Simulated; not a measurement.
# HfGeTe: a short molecular-dynamics run, part 2 of 2

Aim: set HfGeTe (a slab, 6 atoms, not relaxed) in motion for 60 steps of 0.5 fs under a Nosé-Hoover thermostat at 2000 K, and see how temperature, energy and positions respond.

DFT PBE, plane waves, PAW, scalar-relativistic, no spin polarisation. The steps go on from the part before.

### 4 Frames and traces

One step in 4; energies are changes from step 0; msd is the mean square displacement from the start, the centre of mass held:

```
time (fs)  T (K)  potential energy change (meV/atom)  conserved energy change (meV/atom)  msd Ge (Å²)  msd Hf (Å²)  msd Te (Å²)
      0.0   2000                                 0.0                                0.00        0.000        0.000        0.000
      2.0   2024                                -2.5                                0.00        0.000        0.000        0.000
      4.0   2042                                -4.5                                0.00        0.001        0.001        0.000
      6.0   2055                                -6.0                                0.00        0.003        0.001        0.000
      8.0   2064                                -6.9                                0.00        0.004        0.002        0.001
     10.0   2069                                -7.5                                0.00        0.007        0.003        0.001
     12.0   2071                                -7.7                                0.00        0.009        0.005        0.002
     14.0   2072                                -7.8                                0.00        0.012        0.007        0.003
     16.0   2074                                -8.0                                0.00        0.016        0.009        0.004
     18.0   2078                                -8.6                                0.00        0.019        0.012        0.005
     20.0   2087                                -9.6                                0.00        0.023        0.015        0.006
     22.0   2103                               -11.4                                0.01        0.026        0.018        0.008
     24.0   2128                               -14.1                                0.01        0.030        0.022        0.009
     26.0   2163                               -17.9                                0.01        0.033        0.026        0.011
     28.0   2208                               -23.0                                0.01        0.036        0.030        0.014
     30.0   2266                               -29.3                                0.01        0.039        0.035        0.016
```

time (fs), T (K) and a bar:
```
      0.0       2000 
      1.5       2018 ##
      2.5       2029 ###
      4.0       2042 #####
      5.0       2049 ######
      6.5       2058 #######
      8.0       2064 #######
      9.0       2067 ########
     10.5       2070 ########
     11.5       2071 ########
     13.0       2071 ########
     14.5       2072 ########
     15.5       2073 ########
     17.0       2075 ########
     18.5       2080 #########
     19.5       2084 ##########
     21.0       2094 ###########
     22.0       2103 ############
     23.5       2121 ##############
     25.0       2144 ################
     26.0       2163 ##################
     27.5       2196 ######################
     28.5       2222 #########################
     30.0       2266 ##############################
```

### 5 Snapshots as a file

Extended XYZ, with forces in eV/Å:

```xyz
6
Lattice="3.888 0.000 0.000 -0.004 -9.383 0.000 0.000 0.000 13.989" Properties=species:S:1:pos:R:3:forces:R:3 pbc="T T T" time_fs=4.0 T=2042 dE=-0.0272
Hf    2.211   -1.848    0.333   -0.620    0.329    1.037
Hf    0.108   -7.076    0.323   -0.869    1.480    1.564
Te    1.879   -4.907    1.873   -0.066   -1.094   -1.653
Te    3.599   -2.365    2.535    0.672    0.470    0.148
Ge    3.714   -8.096    2.986    0.525    0.057   -0.320
Ge    1.895   -8.527    1.354    0.357   -1.243   -0.777
6
Lattice="3.888 0.000 0.000 -0.004 -9.383 0.000 0.000 0.000 13.989" Properties=species:S:1:pos:R:3:forces:R:3 pbc="T T T" time_fs=7.5 T=2062 dE=-0.0404
Hf    2.196   -1.854    0.321   -0.548    0.323    1.205
Hf    0.116   -7.060    0.335   -1.119    1.582    1.485
Te    1.889   -4.919    1.870   -0.064   -1.082   -1.666
Te    3.605   -2.369    2.530    0.590    0.534    0.001
Ge    3.735   -8.105    2.991    0.301    0.015   -0.338
Ge    1.866   -8.515    1.364    0.840   -1.372   -0.687
6
Lattice="3.888 0.000 0.000 -0.004 -9.383 0.000 0.000 0.000 13.989" Properties=species:S:1:pos:R:3:forces:R:3 pbc="T T T" time_fs=11.0 T=2070 dE=-0.0456
Hf    2.181   -1.860    0.310   -0.480    0.314    1.358
Hf    0.123   -7.042    0.348   -1.352    1.686    1.399
Te    1.899   -4.932    1.865   -0.062   -1.066   -1.672
Te    3.611   -2.373    2.525    0.513    0.594   -0.136
Ge    3.756   -8.114    2.994    0.068   -0.019   -0.328
Ge    1.838   -8.505    1.374    1.312   -1.509   -0.620
6
Lattice="3.888 0.000 0.000 -0.004 -9.383 0.000 0.000 0.000 13.989" Properties=species:S:1:pos:R:3:forces:R:3 pbc="T T T" time_fs=15.0 T=2073 dE=-0.0475
Hf    2.163   -1.867    0.299   -0.409    0.303    1.511
Hf    0.130   -7.021    0.363   -1.585    1.795    1.302
Te    1.910   -4.947    1.858   -0.056   -1.043   -1.668
Te    3.618   -2.376    2.518    0.433    0.654   -0.277
Ge    3.780   -8.123    2.998   -0.197   -0.047   -0.283
Ge    1.808   -8.496    1.383    1.815   -1.662   -0.584
6
Lattice="3.888 0.000 0.000 -0.004 -9.383 0.000 0.000 0.000 13.989" Properties=species:S:1:pos:R:3:forces:R:3 pbc="T T T" time_fs=19.0 T=2082 dE=-0.0541
Hf    2.145   -1.874    0.289   -0.347    0.294    1.642
Hf    0.135   -6.999    0.380   -1.768    1.874    1.217
Te    1.921   -4.965    1.848   -0.046   -1.013   -1.651
Te    3.626   -2.378    2.512    0.361    0.704   -0.401
Ge    3.804   -8.133    3.001   -0.452   -0.065   -0.207
Ge    1.783   -8.492    1.392    2.251   -1.793   -0.599
6
Lattice="3.888 0.000 0.000 -0.004 -9.383 0.000 0.000 0.000 13.989" Properties=species:S:1:pos:R:3:forces:R:3 pbc="T T T" time_fs=22.5 T=2109 dE=-0.0719
Hf    2.129   -1.880    0.282   -0.300    0.291    1.740
Hf    0.138   -6.978    0.396   -1.876    1.898    1.157
Te    1.931   -4.981    1.838   -0.033   -0.977   -1.621
Te    3.633   -2.379    2.505    0.307    0.740   -0.496
Ge    3.824   -8.142    3.004   -0.657   -0.074   -0.125
Ge    1.764   -8.490    1.398    2.560   -1.877   -0.655
6
Lattice="3.888 0.000 0.000 -0.004 -9.383 0.000 0.000 0.000 13.989" Properties=species:S:1:pos:R:3:forces:R:3 pbc="T T T" time_fs=26.0 T=2163 dE=-0.1076
Hf    2.112   -1.885    0.275   -0.260    0.292    1.824
Hf    0.140   -6.955    0.412   -1.930    1.864    1.113
Te    1.940   -4.998    1.827   -0.019   -0.926   -1.574
Te    3.641   -2.380    2.499    0.261    0.769   -0.578
Ge    3.843   -8.151    3.006   -0.839   -0.078   -0.037
Ge    1.750   -8.492    1.403    2.786   -1.921   -0.747
6
Lattice="3.888 0.000 0.000 -0.004 -9.383 0.000 0.000 0.000 13.989" Properties=species:S:1:pos:R:3:forces:R:3 pbc="T T T" time_fs=30.0 T=2266 dE=-0.1758
Hf    2.093   -1.891    0.269   -0.223    0.301    1.903
Hf    0.141   -6.928    0.432   -1.924    1.739    1.079
Te    1.951   -5.018    1.812    0.000   -0.842   -1.495
Te    3.650   -2.380    2.490    0.220    0.794   -0.657
Ge    3.863   -8.161    3.008   -1.007   -0.078    0.054
Ge    1.740   -8.498    1.408    2.933   -1.915   -0.884
```

### 6 Outcome

This closing draws on all 2 parts.

```
                              quantity                             value
                                length                60 steps of 0.5 fs
      temperature, first and last step                   2000 and 2266 K
              temperature, second half  mean 2131 K, from 2073 to 2266 K
         potential energy, second half       -14 meV/atom from the start
largest change of the conserved energy                     0.01 meV/atom
 mean square displacement, second half   Ge 0.027, Hf 0.020, Te 0.009 Å²
```

In words: Against a set 2000 K the second half averages 2131 K with a spread of 58 K (in equilibrium 6 atoms would scatter by about 730 K, over a far longer run). The conserved energy strays from its start by at most 0.01 meV/atom, under 0.1 % of the mean kinetic energy, which is good for a step of 0.5 fs. No atom gets farther than 0.21 Å from its start, with the drift of the whole removed, against a typical distance of 2.6 Å between sites at the start. 30 fs on 6 atoms is far too short and small for converged averages.

The run behind this (6 atoms in its input) took 4.5 min of wall time on 2 threads of Arm Neoverse V1. Command: `dft run input.yaml --threads 2 --pin off --max-ram 2560MiB --backend cpu --events-out ev --progress --plain --runs-dir out`. The host was shared, so the time is rough. The program was a development build.
